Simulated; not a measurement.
Computed with DFT PBE, scalar-relativistic, plane waves, PAW. Settings: cutoff 420 eV, Γ-centred meshes spaced at most about 0.3 Å⁻¹, and about 0.25 Å⁻¹ or finer for metals (2π included), Gaussian smearing. Spin is collinear.

Temperature and zero-point effects are left out.

Question: Which of these relaxed structures of MnAl₂B₃ is the lowest in energy?
1.
(parallel moments up to 1.4 μB)
```
CELL_PARAMETERS angstrom
1.60980 -3.87338 0.00000
1.60980 3.87338 0.00000
0.00000 0.00000 8.91916
ATOMIC_POSITIONS crystal
Al 0.15478 0.84522 0.90900
Al 0.84522 0.15478 0.40900
Al 0.84522 0.15478 0.09100
Al 0.15478 0.84522 0.59100
Mn 0.13200 0.86800 0.25000
Mn 0.86800 0.13200 0.75000
B 0.55736 0.44264 0.41513
B 0.44264 0.55736 0.58487
B 0.44264 0.55736 0.91513
B 0.55736 0.44264 0.08487
B 0.56568 0.43432 0.75000
B 0.43432 0.56568 0.25000
```

2.
(parallel moments up to 0.9 μB)
```
CELL_PARAMETERS angstrom
4.87413 -3.83852 0.00000
4.87413 3.83852 0.00000
0.00000 0.00000 2.97339
ATOMIC_POSITIONS crystal
Al 0.50913 0.81382 0.75000
Al 0.81382 0.50913 0.25000
Al 0.18618 0.49087 0.75000
Al 0.49087 0.18618 0.25000
Mn 0.14372 0.85628 0.25000
Mn 0.85628 0.14372 0.75000
B 0.78079 0.89915 0.25000
B 0.89915 0.78079 0.75000
B 0.43750 0.56251 0.25000
B 0.56251 0.43750 0.75000
B 0.21921 0.10085 0.75000
B 0.10085 0.21921 0.25000
```

3.
(opposed moments near 2.1 μB)
```
CELL_PARAMETERS angstrom
2.98675 0.00000 0.00000
-1.49337 2.58660 0.00000
0.00000 0.00000 15.97214
ATOMIC_POSITIONS crystal
Al 0.00000 0.00000 0.71003
Al 0.00000 0.00000 0.28997
Al 0.66667 0.33333 0.56957
Al 0.33333 0.66667 0.43043
Mn 0.00000 0.00000 0.08632
Mn 0.00000 0.00000 0.91367
B 0.33333 0.66667 0.18914
B 0.66667 0.33333 0.19092
B 0.33333 0.66667 0.00004
B 0.66667 0.33333 0.99996
B 0.66667 0.33333 0.81086
B 0.33333 0.66667 0.80908
```

Answer: 3. The next of these, cell 1, lies 16 meV/atom higher. Forms: cell 3 P-3m1; cell 1 Cmcm; cell 2 Cmcm. Counting B atoms around Al and Mn (those within 1.25 times the shortest such distance or 1.15 times the sum of covalent radii, 1.27 where that leaves under three; the shortest distance is added where it exceeds 1.18 times the sum of covalent radii; a slash parts the counts of unlike sites): cell 3 has Mn 12, Al 4 from 3.9 Å/6; cell 1 has Mn 7, Al 7; cell 2 has Mn 7, Al 7. Cell 3 holds B–B nets (shortest 1.72 Å); cell 1 holds B–B chains (shortest 1.75 Å); cell 2 holds B–B chains (shortest 1.74 Å). All come from invented guesses.

For metals, differences of a few meV/atom aren't resolved. The magnetic state reached may not be the lowest. Cells relaxed within their symmetry can be saddle points. Some types were kept out of the candidates beforehand, so the set may lack a known form.
